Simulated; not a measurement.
A single layer of Zr₂CF₂ after relaxation (a trial structure of the M2XT2 hcp type):

```
Zr C F
1.0
     3.20771    0.00000    0.00000
    -1.60386    2.77796    0.00000
     0.00000    0.00000   34.00000
Zr C F
2 1 2
Cartesian
  0.0000 1.8520 18.2974
  1.6039 0.9260 15.7026
  0.0000 0.0000 17.0000
  0.0000 0.0000 19.6967
  0.0000 0.0000 14.3033
```

Level of theory: DFT PBE+D3(BJ), scalar-relativistic, plane waves, PAW. Cutoff 420 eV; k points 12×12×1 on the computed 5-atom cell (Γ-centred); Gaussian smearing, width 0.10 eV; no spin polarisation. The sheet is isolated along c (Coulomb cut-off).

| Property | Result |
| --- | --- |
| Band gap on the sampled k points | none (metal or semimetal) |
| Work function | 4.29 eV |
| Bader charges (e) | Zr1 1.78, Zr2 1.78, C3 -2.00, F4 -0.78, F5 -0.78 |

Path Γ–M–K–Γ, 16 steps a segment, one row in 2; levels in eV from the Fermi level, bands counted among those of the PAW valence electrons:

```tsv
k (1/Å)	point	band 19	band 20	band 21	band 22	band 23	band 24
0.000	Γ	-3.13	-3.13	-0.10	0.84	0.84	1.96
0.141		-3.25	-3.12	-0.06	0.55	0.92	1.69
0.283		-3.53	-3.10	-0.15	0.17	1.17	1.42
0.424		-3.67	-3.06	-0.76	0.35	1.33	1.58
0.565		-3.50	-3.01	-1.29	0.61	1.46	2.12
0.707		-3.37	-2.97	-1.65	0.92	1.79	2.69
0.848		-3.34	-2.94	-1.85	1.28	2.25	3.14
0.990		-3.36	-2.92	-1.94	1.66	2.66	3.38
1.131	M	-3.37	-2.91	-1.96	1.84	2.83	3.40
1.212		-3.35	-2.96	-1.89	1.73	2.80	3.28
1.294		-3.31	-3.10	-1.72	1.46	2.72	3.16
1.376		-3.26	-3.25	-1.48	1.15	2.62	3.04
1.457		-3.43	-3.17	-1.20	0.84	2.51	2.91
1.539		-3.60	-3.10	-0.90	0.58	2.42	2.78
1.621		-3.76	-3.03	-0.59	0.35	2.38	2.68
1.702		-3.90	-2.99	-0.30	0.15	2.40	2.64
1.784	K	-4.02	-2.98	-0.06	-0.06	2.45	2.69
1.947		-3.79	-3.00	-0.53	0.24	2.08	2.97
2.110		-3.58	-3.01	-1.03	0.36	1.67	3.24
2.273		-3.48	-2.97	-1.36	0.40	1.42	3.16
2.437		-3.50	-3.00	-1.32	0.35	1.40	2.38
2.600		-3.62	-3.06	-0.90	0.23	1.52	1.74
2.763		-3.63	-3.10	-0.25	0.08	1.30	1.49
2.926		-3.28	-3.12	-0.05	0.47	0.95	1.65
3.090	Γ	-3.13	-3.13	-0.10	0.84	0.84	1.96
```

Cost: the PBE+D3(BJ) single point behind this (5 atoms in its input) took 96 s (wall time) on one thread (processor not recorded). The program was a development build.
